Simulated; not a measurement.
TaNO at a changed volume: Electric field gradients

The cell is a structure deposited in the COD, relaxed with PBE at fixed cell and then changed (volume scaled by 0.94, ions relaxed).

Space group C2/m (No. 12); a = 12.7211, b = 3.8115, c = 6.5881 Å, β = 107.41°.

```csv
site,Wyckoff,site symmetry,x,y,z
Ta1,4i,m,0.6024,0.0000,0.2050
Ta3,4i,m,0.3098,0.0000,0.1981
N5,4i,m,0.7608,0.0000,0.1506
N7,4i,m,0.4447,0.0000,0.1337
O9,4i,m,0.1371,0.0000,0.2197
O11,4i,m,0.3685,0.0000,0.4948
```

One atom of each set is listed; the run and its k-mesh use a cell of 12 atoms with edges of 6.64, 6.64, 6.59 Å.

All values are calculated (DFT, PBE, plane waves and PAW, scalar-relativistic, 420 eV cutoff, Γ-centred 8×8×5 k-points, Fermi–Dirac smearing 0.02 eV), not measured.

V_zz is the principal component of the electric field gradient with the largest magnitude, η = (V_xx − V_yy)/V_zz and C_Q = eQV_zz/h.

¹⁸¹Ta: I = 7/2, Q = 3170 mb; 14N: I = 1, Q = 20.44 mb; O-17: I = 5/2, Q = -25.58 mb. Quadrupole moments are those of Pyykkö's year-2017 table.

Problem. Give the quadrupolar parameters of the distinct sites.

Solution. 

```csv
site,atoms,first shell,V_zz (10²¹ V/m²),η,C_Q (MHz)
Ta1,2,"3 O at 1.90–1.95 Å, 3 N at 1.92–2.15 Å",4.95,0.48,379
Ta3,2,"2 O at 1.87–2.24 Å, 4 N at 1.89–2.20 Å",12.56,0.43,963
N5,2,4 Ta at 2.00–2.20 Å,0.56,0.52,0.279
N7,2,3 Ta at 1.89–2.13 Å,2.30,0.71,1.14
O9,2,3 Ta at 1.95–2.24 Å,-2.33,0.86,1.44
O11,2,"2 Ta at 1.87–1.90 Å, angle 168°",-0.65,0.47,0.402
```

At N7 V_zz stands upright on the plane through its three neighbours (within 1°).

Without spin–orbit coupling the gradients at and beside Ta can be off by some per cent, at some sites by more. With these PAW files V_zz is typically within 2 to 3 % of all-electron values, but misses above 10 % occur on Ta. At this changed cell the PBE pressure is 19 GPa.

The relaxation (7 steps) took 44 s of wall time (2.7 min of CPU time) and 1.1 GiB at its peak, on 4 threads of Intel Xeon 6975P-C (Granite Rapids) (x86_64; 16 cores open to the job, memory cap 8.0 GiB, no GPU), a shared host with a load of 0.5 a core.
